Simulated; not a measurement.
# BAs: the cost of one run

Computed with an electronic-structure code (DFT PBE, scalar-relativistic, plane waves, PAW, unless a step names another level, unless a step's input says otherwise).

1 further run of the same task is left out (set aside as unsound or not needed).

## 1. Starting point

It takes space group R3m (No. 160, trigonal). Conventional cell: a = 3.389 Å, b = 3.389 Å, c = 25.127 Å, α = 90.00°, β = 90.00°, γ = 120.00°. B (site symmetry 3m) has 4 As at 2.08 to 2.10 Å as nearest neighbours. Around B (site symmetry 3m) lie 4 As at 2.08 Å. As (site symmetry 3m) has 4 B at 2.08 to 2.10 Å as nearest neighbours. As (site symmetry 3m) is surrounded by 4 B at 2.08 Å.

Coordinates:

```
CELL_PARAMETERS angstrom
1.69454 0.97834 8.37569
-1.69454 0.97834 8.37569
0.00000 -1.95668 8.37569
ATOMIC_POSITIONS crystal
B 0.76420 0.76420 0.76420
B 0.54131 0.54131 0.54131
B 0.31936 0.31936 0.31936
As 0.68064 0.68064 0.68064
As 0.23587 0.23587 0.23587
As 0.45863 0.45863 0.45863
```

The cell was relaxed beforehand at this level, from a generated guess; it needn't be the stable form of this composition. At a tolerance of 0.02 Å it has space group R3m (No. 160); it has 13.89 Å³/atom, an uncorrected energy of -0.02 eV/atom over the elements and, on its mesh, gap 1.21 eV.

## 2. The same geometry with r2SCAN

Input file input.yaml:

```yaml
crystal:
  lattice:
    - [1.6945358786, 0.978340729, 8.3756929019]
    - [-1.6945358786, 0.978340729, 8.3756929019]
    - [0.0, -1.956681508, 8.3756928961]
  atoms:
    - { symbol: B, position: [0.764199, 0.764199, 0.764199] }
    - { symbol: B, position: [0.541307, 0.541307, 0.541307] }
    - { symbol: B, position: [0.319359, 0.319359, 0.319359] }
    - { symbol: As, position: [0.680639, 0.680639, 0.680639] }
    - { symbol: As, position: [0.235867, 0.235867, 0.235867] }
    - { symbol: As, position: [0.458629, 0.458629, 0.458629] }
basis:
  ecutwfc: 500
kpoints:
  mp_grid: { grid: [12, 12, 12] }
  band_path:
    path:
      - [[0.0, 0.0, 0.0], [-0.5, -0.5, -0.5], [-0.5, -0.17576261, -0.82423739]]
      - [[-0.17576261, 0.17576261, -0.5], [0.0, 0.0, -0.5], [0.0, 0.0, 0.0], [0.0, 0.3378813, -0.3378813]]
      - [[-0.3378813, 0.0, -0.6621187], [-0.5, 0.0, -0.5], [0.0, 0.0, 0.0]]
    npoints: 14
hamiltonian:
  xc: r2scan
scf:
  occupations: { method: gaussian, width: 0.02 }
  n_extra_bands: 15
output:
  forces: true
  stress: true
  eigenvalues: true
  populations: true
  dos: { projected: true, de: 0.02, nscf_kmesh: { grid: [18, 18, 18] } }
  bader: true
  write_density: true
  write_potential: true
  elf: true
  volumetric_format: npy
```

Started as:

```console
dft run input.yaml --threads 4 --pin off --max-ram 8192MiB --backend cpu --events-out ev --progress --plain --runs-dir out
```

Q: Estimate wall time and peak memory on 4 threads of Arm Neoverse V1, shared host.

About 2.4 min, with a peak of 1.7 GiB.
